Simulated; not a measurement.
# LuAl2Si2: relaxing cell and atoms, part 2 of 2

The start is LuAl2Si2, a borrowed structure type, volume estimated. Where does it settle when we relax cell and atoms, and what is it like there?

DFT, PBE, no spin polarisation, plane waves, PAW. Relaxing cell and atoms. Earlier steps stand in the parts before.

**3. The log goes on: semilocal partner**

Output, continued:

```text
preconditioner: auto → Kerker (q_TF=auto, 2.343 Å⁻¹)  [metal: Δε(μ)=0.113 eV  Ē_g=6.999 eV  σ=0.100 eV  W_gap=0.27  n_scr=22 (ndim 8)  ℏωp=21.0 eV  f_vac=0.000  D(μ)=1.75/eV (n_scr^D=8)]
SCF iter   2: F=—  HF=-17080.662631 eV  |F-HF|=—  |Δ(HF+E_count)|=   5.01e-5  Δρ=1.93e-4  dr2=1.72e-4  ethr=9.46e-7  ⟨swp⟩=1.2  Hψ=1010  notcnv=0
SCF iter   3: F=—  HF=-17080.662591 eV  |F-HF|=—  |Δ(HF+E_count)|=   4.00e-5  Δρ=5.91e-5  dr2=1.26e-5  ethr=4.42e-7  ⟨swp⟩=2.4  Hψ=1653  notcnv=0
SCF iter   4: F=—  HF=-17080.662588 eV  |F-HF|=—  |Δ(HF+E_count)|=   3.18e-6  Δρ=3.46e-5  dr2=3.12e-6  ethr=3.22e-8  ⟨swp⟩=2.8  Hψ=2072  notcnv=0
SCF iter   5: F=—  HF=-17080.662587 eV  |F-HF|=—  |Δ(HF+E_count)|=   6.66e-7  Δρ=1.28e-5  dr2=3.39e-7  ethr=8.01e-9  ⟨swp⟩=3.1  Hψ=2088  notcnv=0
SCF iter   6: F=-17080.662587 eV  HF=-17080.662587 eV  |F-HF|=7.32e-9  |Δ(HF+E_count)|=   5.48e-8  Δρ=3.38e-6  dr2=1.82e-8  ethr=7.28e-10  ⟨swp⟩=15.7  Hψ=11567  notcnv=0
SCF 4 converged in 6 iterations: F = -17080.662587 eV  dr2 = 1.82e-8
  Residual-converged pass: ⟨swp⟩=1.0  Hψ=1160  notcnv=0  max |occ|·‖R‖ = 7.0e-9 eV (tolerance 1.0e-8 eV)  dr2=1.82e-8  dr2_onsite=1.73e-9  max |Δocc| = 4.5e-11
relax step   4: F+E_penalty+E_count = -17080.66258723 eV  Δ(F+E_penalty+E_count) = -6.898e-4 eV  max|allowed force component| = 1.675e-2 eV/Å  Δτ_max = 0.0063 Å  P = +0.000 GPa  Ω = 97.334 Å³  energy of the carried Pulay correction = -1.893e-3 eV  (6 SCF iters, dr2 threshold 2.84e-7 eV, accepted)
iter 1 solved again at ethr=1.09e-7 eV; its pass at ethr=3.10e-3 eV (dr2=4.26e-5 eV) is discarded
SCF iter   1: F=—  HF=-17080.662662 eV  |F-HF|=—  |Δ(HF+E_count)|=         —  Δρ=1.05e-4  dr2=4.46e-5  ethr=1.09e-7  ⟨swp⟩=3.2  Hψ=6615  notcnv=0
preconditioner: auto → Kerker (q_TF=auto, 2.343 Å⁻¹)  [metal: Δε(μ)=0.112 eV  Ē_g=7.001 eV  σ=0.100 eV  W_gap=0.27  n_scr=22 (ndim 8)  ℏωp=21.0 eV  f_vac=0.000  D(μ)=1.75/eV (n_scr^D=8)]
SCF iter   2: F=—  HF=-17080.662638 eV  |F-HF|=—  |Δ(HF+E_count)|=   2.37e-5  Δρ=6.70e-5  dr2=1.98e-5  ethr=1.09e-7  ⟨swp⟩=1.3  Hψ=1011  notcnv=0
SCF iter   3: F=—  HF=-17080.662637 eV  |F-HF|=—  |Δ(HF+E_count)|=   9.59e-7  Δρ=1.54e-5  dr2=7.95e-7  ethr=5.06e-8  ⟨swp⟩=2.5  Hψ=1564  notcnv=0
SCF iter   4: F=—  HF=-17080.662635 eV  |F-HF|=—  |Δ(HF+E_count)|=   1.82e-6  Δρ=1.08e-5  dr2=1.05e-7  ethr=2.04e-9  ⟨swp⟩=3.3  Hψ=2445  notcnv=0
SCF iter   5: F=—  HF=-17080.662635 eV  |F-HF|=—  |Δ(HF+E_count)|=   9.76e-8  Δρ=3.71e-6  dr2=4.79e-8  ethr=4.91e-11  ⟨swp⟩=15.9  Hψ=12635  notcnv=0
SCF iter   6: F=-17080.662635 eV  HF=-17080.662635 eV  |F-HF|=6.66e-9  |Δ(HF+E_count)|=   8.31e-9  Δρ=1.41e-6  dr2=1.00e-8  ethr=4.91e-11  ⟨swp⟩=10.2  Hψ=9395  notcnv=0
SCF 5 converged in 6 iterations: F = -17080.662635 eV  dr2 = 1.00e-8
relax step   5: F+E_penalty+E_count = -17080.66263510 eV  Δ(F+E_penalty+E_count) = -4.788e-5 eV  max|allowed force component| = 4.552e-4 eV/Å  Δτ_max = 0.0017 Å  P = +0.007 GPa  Ω = 97.334 Å³  energy of the carried Pulay correction = -1.893e-3 eV  (6 SCF iters, dr2 threshold 1.91e-8 eV, accepted)
Basis set: ecut = 420 eV, 1911 PW (Γ), exchange–correlation on 60×60×90 points (8 copies of the dense FFT grid, shifted against one another)
Initial wavefunctions: pseudopotential atomic-orbital guess (no wavefunctions were taken with the density)
iter 1 solved again at ethr=8.28e-8 eV; its pass at ethr=3.10e-3 eV (dr2=3.23e-5 eV) is discarded
SCF iter   1: F=—  HF=-17080.665531 eV  |F-HF|=—  |Δ(HF+E_count)|=         —  Δρ=1.13e-4  dr2=1.12e-6  ethr=8.28e-8  ⟨swp⟩=5.3  Hψ=10141  notcnv=0
SCF iter   2: F=—  HF=-17080.665487 eV  |F-HF|=—  |Δ(HF+E_count)|=   4.40e-5  Δρ=6.89e-5  dr2=1.30e-6  ethr=2.87e-9  ⟨swp⟩=3.2  Hψ=2456  notcnv=0
SCF iter   3: F=—  HF=-17080.665489 eV  |F-HF|=—  |Δ(HF+E_count)|=   2.87e-6  Δρ=4.60e-5  dr2=2.35e-7  ethr=2.87e-9  ⟨swp⟩=3.4  Hψ=2080  notcnv=0
SCF iter   4: F=—  HF=-17080.665494 eV  |F-HF|=—  |Δ(HF+E_count)|=   4.38e-6  Δρ=6.55e-6  dr2=7.38e-9  ethr=6.03e-10  ⟨swp⟩=2.0  Hψ=1816  notcnv=0
SCF iter   5: F=—  HF=-17080.665494 eV  |F-HF|=—  |Δ(HF+E_count)|=   5.72e-8  Δρ=1.27e-6  dr2=7.51e-10  ethr=1.89e-11  ⟨swp⟩=2.9  Hψ=1986  notcnv=0
SCF iter   6: F=—  HF=-17080.665494 eV  |F-HF|=—  |Δ(HF+E_count)|=  8.08e-10  Δρ=3.09e-7  dr2=6.29e-11  ethr=1.93e-12  ⟨swp⟩=2.1  Hψ=1799  notcnv=0
SCF iter   7: F=-17080.665494 eV  HF=-17080.665494 eV  |F-HF|=3.64e-12  |Δ(HF+E_count)|=  7.28e-11  Δρ=1.01e-7  dr2=1.28e-11  ethr=1.00e-12  ⟨swp⟩=9.0  Hψ=7153  notcnv=0
SCF 6 converged in 7 iterations: F = -17080.665494 eV  dr2 = 1.28e-11
relax step   6: F+E_penalty+E_count = -17080.66549391 eV  Δ(F+E_penalty+E_count) = -2.859e-3 eV  max|allowed force component| = 2.779e-4 eV/Å  Δτ_max = 0.0000 Å  P = +0.043 GPa  Ω = 97.334 Å³  stress off target by 5.46e-2 GPa  SCF on the basis re-selected at this cell (its energy is not comparable with the rows above)  (7 SCF iters)
basis re-selected at this cell: Δ(F+E_penalty+E_count) = -2.859e-3 eV, ΔP = +0.036 GPa vs the last step (what re-selecting the basis moved, of the pressure what is left beyond the Pulay correction that the steps carried, after the strain that the cell walked since its last selection, with what the two solves' SCF thresholds leave and, on support functions, any second-order correction that the steps lacked; it is no measure of the basis error at this ecutwfc). The dense FFT grid was sized anew with the basis: this SCF ran on 30×30×45 points, the steps before it on 27×27×45, so part of this shift can come from that change (see relax.cell in the input reference). This SCF's stress stands 5.46e-2 GPa from its target on what of the cell is left free (relax.cell.stress_tol is 5.00e-2 GPa) and its largest allowed force component is 2.78e-4 eV/Å (relax.f_tol is 1.00e-2 eV/Å): not within both, so this SCF does not close the relaxation
Crystal: 5 atoms, lattice volume = 97.380 Å³
iter 1 solved again at ethr=6.49e-9 eV; its pass at ethr=3.10e-3 eV (dr2=2.53e-6 eV) is discarded
SCF iter   1: F=—  HF=-17080.665559 eV  |F-HF|=—  |Δ(HF+E_count)|=         —  Δρ=3.32e-5  dr2=2.63e-6  ethr=6.49e-9  ⟨swp⟩=3.1  Hψ=6759  notcnv=0
preconditioner: auto → Kerker (q_TF=auto, 2.342 Å⁻¹)  [metal: Δε(μ)=0.111 eV  Ē_g=7.001 eV  σ=0.100 eV  W_gap=0.26  n_scr=22 (ndim 8)  ℏωp=21.0 eV  f_vac=0.000  D(μ)=1.75/eV (n_scr^D=8)]
SCF iter   2: F=—  HF=-17080.665493 eV  |F-HF|=—  |Δ(HF+E_count)|=   6.58e-5  Δρ=1.98e-5  dr2=1.02e-6  ethr=6.49e-9  ⟨swp⟩=2.5  Hψ=1433  notcnv=0
SCF iter   3: F=—  HF=-17080.665493 eV  |F-HF|=—  |Δ(HF+E_count)|=   2.69e-8  Δρ=1.24e-5  dr2=1.32e-7  ethr=2.61e-9  ⟨swp⟩=2.8  Hψ=2077  notcnv=0
SCF iter   4: F=—  HF=-17080.665493 eV  |F-HF|=—  |Δ(HF+E_count)|=   1.85e-7  Δρ=3.54e-6  dr2=2.66e-8  ethr=3.40e-10  ⟨swp⟩=3.2  Hψ=2166  notcnv=0
SCF iter   5: F=-17080.665493 eV  HF=-17080.665493 eV  |F-HF|=7.06e-10  |Δ(HF+E_count)|=  8.77e-10  Δρ=1.59e-6  dr2=4.28e-9  ethr=1.91e-11  ⟨swp⟩=11.3  Hψ=8765  notcnv=0
SCF 7 converged in 5 iterations: F = -17080.665493 eV  dr2 = 4.28e-9
relax step   7: F+E_penalty+E_count = -17080.66549303 eV  Δ(F+E_penalty+E_count) = +8.799e-7 eV  max|allowed force component| = 2.482e-4 eV/Å  Δτ_max = 0.0004 Å  P = +0.005 GPa  Ω = 97.380 Å³  energy of the carried Pulay correction = -1.081e-5 eV  (5 SCF iters, dr2 threshold 7.45e-9 eV, accepted)
iter 1 solved again at ethr=8.67e-8 eV; its pass at ethr=3.10e-3 eV (dr2=3.38e-5 eV) is discarded
SCF iter   1: F=—  HF=-17080.665574 eV  |F-HF|=—  |Δ(HF+E_count)|=         —  Δρ=1.58e-5  dr2=1.19e-8  ethr=8.67e-8  ⟨swp⟩=5.2  Hψ=10133  notcnv=0
SCF iter   2: F=—  HF=-17080.665509 eV  |F-HF|=—  |Δ(HF+E_count)|=   6.42e-5  Δρ=8.19e-6  dr2=6.89e-9  ethr=3.06e-11  ⟨swp⟩=4.0  Hψ=3211  notcnv=0
SCF iter   3: F=—  HF=-17080.665510 eV  |F-HF|=—  |Δ(HF+E_count)|=   4.48e-7  Δρ=3.89e-6  dr2=2.45e-9  ethr=1.77e-11  ⟨swp⟩=2.0  Hψ=1365  notcnv=0
SCF iter   4: F=—  HF=-17080.665510 eV  |F-HF|=—  |Δ(HF+E_count)|=   1.19e-7  Δρ=1.26e-6  dr2=1.04e-9  ethr=6.27e-12  ⟨swp⟩=2.8  Hψ=2084  notcnv=0
SCF iter   5: F=—  HF=-17080.665510 eV  |F-HF|=—  |Δ(HF+E_count)|=   2.43e-9  Δρ=7.07e-7  dr2=2.83e-10  ethr=2.66e-12  ⟨swp⟩=3.0  Hψ=2124  notcnv=0
SCF iter   6: F=-17080.665510 eV  HF=-17080.665510 eV  |F-HF|=1.46e-11  |Δ(HF+E_count)|=   3.72e-9  Δρ=1.40e-7  dr2=3.38e-11  ethr=1.00e-12  ⟨swp⟩=7.5  Hψ=7623  notcnv=0
SCF 8 converged in 6 iterations: F = -17080.665510 eV  dr2 = 3.38e-11
relax step   8: F+E_penalty+E_count = -17080.66551001 eV  Δ(F+E_penalty+E_count) = -1.698e-5 eV  max|allowed force component| = 2.301e-4 eV/Å  Δτ_max = 0.0000 Å  P = +0.005 GPa  Ω = 97.380 Å³  stress off target by 7.01e-3 GPa  SCF on the basis re-selected at this cell (its energy is not comparable with the rows above)  (6 SCF iters)
basis re-selected at this cell: Δ(F+E_penalty+E_count) = -1.698e-5 eV, ΔP = +0.000 GPa vs the last step (what re-selecting the basis moved, of the pressure what is left beyond the Pulay correction that the steps carried, after the strain that the cell walked since its last selection, with what the two solves' SCF thresholds leave and, on support functions, any second-order correction that the steps lacked; it is no measure of the basis error at this ecutwfc). This SCF's stress stands 7.01e-3 GPa from its target on what of the cell is left free (relax.cell.stress_tol is 5.00e-2 GPa) and its largest allowed force component is 2.30e-4 eV/Å (relax.f_tol is 1.00e-2 eV/Å): within both
SCF converged after 6 iterations
Free energy (F): -17080.665510 eV
Harris-Foulkes:  -17080.665510 eV  (|F-HF|=1.46e-11)
Internal energy: -17080.609647 eV  (E = F + TS)
E sigma→0 (E₀):  -17080.637578 eV
Entropy (-TS):   -0.055863 eV (-11.173 meV/atom)
Fermi energy:    9.786140 eV
--- Per-component energies (eV) ---
  E_band       = -49.376686
  E_kinetic    = 546.189844
  E_local      = -8845.668858  (includes V_loc(G=0)·N_el)
  E_nonlocal   = 647.838459
  E_hartree    = 3835.919503
  E_xc         = -409.147953
  E_vxc        = -411.249798  (∫ρ·V_xc dr)
  E_paw        = -9333.767828  (= ΣΔE_a)
  E_vpaw       = 341.674554  (= ΣTr[D̂ρ^β])
  E_aug_tail   = 0.000041  (compensation charges beyond the density's cutoff)
  E_ewald      = -3521.972854
  E_smearing   = -0.055863  (= −TS)
  E_closure    = -0.000000  (closes the sum)
  Σ components = -17080.665510   (vs F -17080.665510, Δ=0.00e0)
--- Forces (eV/Å), atoms counted from 1 ---
  atom   1  Al     0.00000000     0.00000000     0.00022248
  atom   2  Al     0.00000000    -0.00000000    -0.00022248
  atom   3  Lu     0.00000000     0.00000000     0.00000000
  atom   4  Si    -0.00000000     0.00000000    -0.00023013
  atom   5  Si    -0.00000000    -0.00000000     0.00023013
  max |Σ_I F_I| component: 2.49e-17 eV/Å
--- Stress (GPa, compression-positive) ---
        0.007010       0.000000      -0.000000
        0.000000       0.007010       0.000000
       -0.000000       0.000000       0.002287
  P = ⅓ Tr σ = 0.0054 GPa (0.054 kbar)
--- Band table (eV; the first three rows and the last of 40) ---
  k-point 0: bands = ["-46.7550", "-17.4565", "-17.4389", "-17.4389", "-1.4624", "1.2211", "3.6966", "4.4178", "4.4220", "4.4220", "4.4507", "4.4507", "4.4515", "4.4652", "7.2255", "7.2255", "9.1976", "9.4920", "9.4920", "10.4145", "10.4145", "10.6548", "10.6758", "11.4781", "11.4781"]
  k-point 1: bands = ["-46.7550", "-17.4566", "-17.4389", "-17.4389", "-1.3309", "0.7375", "4.2704", "4.4211", "4.4211", "4.4301", "4.4509", "4.4509", "4.4652", "4.5726", "7.3447", "7.3447", "9.0075", "9.0075", "9.0167", "9.6044", "10.3375", "10.3375", "11.0264", "11.6696", "11.6696"]
  k-point 2: bands = ["-46.7550", "-17.4568", "-17.4389", "-17.4389", "-0.9958", "0.0165", "4.3833", "4.4197", "4.4197", "4.4357", "4.4513", "4.4513", "4.4652", "5.8803", "7.5352", "7.6830", "7.6830", "8.3180", "8.3180", "9.5713", "10.1004", "10.1004", "10.8996", "12.5257", "12.5257"]
  k-point 39: bands = ["-46.7537", "-17.4895", "-17.4729", "-17.4443", "0.9740", "1.4365", "3.5439", "3.7735", "4.4222", "4.4441", "4.4462", "4.4488", "4.4530", "4.4581", "4.4586", "5.2016", "6.0076", "7.4499", "7.9419", "10.4370", "10.8420", "12.0109", "12.4783", "12.7579", "13.3131"]
--- Relaxed structure (6 steps of the walk, 6 accepted, 2 SCFs on fresh bases) ---
  F+E_penalty+E_count = -17080.66551001 eV   max|allowed force component| = 2.301e-4 eV/Å   (the final SCF, on the basis selected at the relaxed cell)
  cell:  # Å, volume = 97.3797 Å³
    - [4.194437707067464, 0.0, 0.0]
    - [-2.097218853533732, 3.6324896089117753, -2.2312540223760573e-32]
    - [0.0, -4.096893564853966e-32, 6.3913136624973514]
  atoms:
    - { symbol: Al, position: [0.3333333333333333, 0.6666666666666666, 0.6488073088108219] }
    - { symbol: Al, position: [0.6666666666666666, 0.3333333333333333, 0.351192691189178] }
    - { symbol: Lu, position: [1.939638738508565e-34, -2.298863202003668e-35, 2.3005273522521556e-19] }
    - { symbol: Si, position: [0.3333333333333333, 0.6666666666666666, 0.2523366116250834] }
    - { symbol: Si, position: [0.6666666666666666, 0.3333333333333333, 0.7476633883749164] }
--- Löwdin populations: 5 sites ---
  site symbol       q [e]
     0     Al      2.7104
     1     Al      2.7104
     2     Lu     24.7049
     3     Si      4.3501
     4     Si      4.3501
  spilling = 0.004467 (of n_electrons = 39.000000)
--- Bader charges: 5 sites ---
  site symbol  charge [e]  shift [e]
     0     Al      1.6649     0.0026
     1     Al      1.6650     0.0026
     2     Lu      1.4773     0.0000
     3     Si     -2.4036     0.0026
     4     Si     -2.4036     0.0026
  estimated error of the sums over rays = 7.8e-4 e
```

Wall time 34 s (2 threads of Intel Xeon Gold 6455B (Sapphire Rapids), shared host); peak memory 0.49 GiB.

Step by step:

```csv
step,energy from step 1 (eV/cell),largest force component (eV/Å),pressure (GPa),volume (Å³)
1,0.0000,0.1739,7.43,90.18
2,-0.1438,0.3737,-0.59,98.71
3,-0.1824,0.0661,-0.09,97.41
4,-0.1831,0.0167,0.00,97.33
5,-0.1832,0.0005,0.01,97.33
6,-0.1860,0.0003,0.04,97.33
7,-0.1860,0.0002,0.01,97.38
8,-0.1861,0.0002,0.01,97.38
```

Step 1 is the start. Steps 6, 8 repeat the geometry before on a plane-wave basis chosen anew for that cell, so the energy can jump there without any move; the table keeps such jumps.

| input's cell | before | after | change |
| --- | --- | --- | --- |
| a (Å) | 4.031 | 4.194 | +4.1 % |
| b (Å) | 4.031 | 4.194 | +4.1 % |
| c (Å) | 6.409 | 6.391 | -0.3 % |
| volume (Å³/atom) | 18.04 | 19.48 | +8.0 % |

The largest move, 0.05 Å, apart from the change of the cell, is shared by several atoms, Al1 among them.

**4. Density of states**

Counts of states in windows (eV from the Fermi level; tetrahedra), total and projected:

```csv
from,to,total,Al p,Lu d,Lu f,Si s,Si p
-7.0,-6.0,0.97,0.09,0.10,0.02,0.03,0.42
-6.0,-5.0,15.42,0.24,0.19,13.71,0.16,0.75
-5.0,-4.0,1.87,0.37,0.17,0.22,0.15,0.71
-4.0,-3.0,2.58,0.79,0.27,0.02,0.09,1.21
-3.0,-2.0,2.91,0.71,0.50,0.01,0.05,1.51
-2.0,-1.0,2.09,0.30,0.46,0.01,0.02,1.20
-1.0,0.0,1.03,0.17,0.34,0.00,0.04,0.26
0.0,1.0,1.93,0.39,0.71,0.00,0.08,0.26
```

The bands computed are complete only to about 1.7 eV above the Fermi level.

**5. Charges**

Gathered by element (positive charge: electrons given up): Löwdin charges also hold the electrons that the projection spills.

```csv
element,atoms,Bader charge (e),Bader volume (Å³),Löwdin charge (e)
Al,2,+1.66,9.1,+0.29
Lu,1,+1.48,16.2,+0.30
Si,2,-2.40,31.5,-0.35
```

Löwdin charges rest on a small set of atomic orbitals that misses 0.4 % of the electrons, so they need not add up to the cell's charge and can differ from Bader's even in sign.

**6. Fields in real space**

Maps in the plane spanned by b and c at height 0.667 along a (axes of the input's cell), one cell: b runs left to right (13 points from zero), c bottom to top (19 points), 90° apart. These are the smooth PAW fields, not the true ones near the nuclei.

Valence density. Ten steps from '0' (0.06 e/Å³) to '9' (0.44 e/Å³), finer at the low end (step k begins (100^(k/10) - 1)/99 of the way up):
```
6667777666676
6789998876666
7899999987666
8998679987667
8998049998767
8999889987767
7899999987666
6789999876555
5678998765444
5678888765444
6776556766555
7773015777667
8875126888777
8887557888888
8777777778888
7766666677888
6554444567777
6544334456787
6555555556777
```

ELF. Ten even steps from '0' (0.02) to '9' (0.87):
```
0257887410000
2689999741000
5897668974212
7984335887545
8973434887656
7874225887556
6788788775434
4579998753223
2479998632222
2457887532222
4431001444333
6630210566555
7850101787667
8872004888777
7775336777777
5554334555555
2222222222222
0112222110000
0124443200000
```

Atoms within 0.2 Å of the plane, in fractions of b and c: Al at (0.33, 0.35), Si at (0.33, 0.75).

At the density minimum on some short contacts:

```csv
contact,length (Å),minimum at (fraction),density (e/Å³),ELF
Al1–Si5,2.503,none clear,–,–
```

**7. What came out**

What follows sums up all 2 parts.

| quantity | value |
| --- | --- |
| moves | 5 |
| energy gained | 36.6 meV/atom |
| largest move | 0.05 Å (Al) |
| space group (0.01 Å), before / after | P-3m1 / P-3m1 |
| cell | a = 4.194 Å, b = 4.194 Å, c = 6.391 Å, α = 90.00°, β = 90.00°, γ = 120.00° |
| volume | 19.48 Å³/atom (+8.0 %) |
| pressure at the end | 0.01 GPa |
| formation energy (elements from separate runs) | -0.32 eV/atom |
| character | metal |
| density of states, mean within 0.25 eV of the Fermi level | 1.7 per eV per cell |
| Bader charges | Al +1.66, Lu +1.48, Si -2.40 e |

The volume grew by 8.0 %, and the largest move of an atom is 0.05 Å apart from the change of the cell; the energy fell by 36.6 meV per atom. The run held to 12 symmetry operations, so a lower structure without them is not ruled out. It is a metal; within 0.25 eV of the Fermi level the density of states averages 1.7 per eV per cell, mostly Lu d (41 %), Al p (19 %) and Al s (15 %). Set against separate runs on the elements (Al fcc, Lu hcp, Si diamond), it forms at -0.32 eV per atom, a bound cell by that test. Al loses most charge (+1.66 e on average) and Si gains most (-2.40 e).
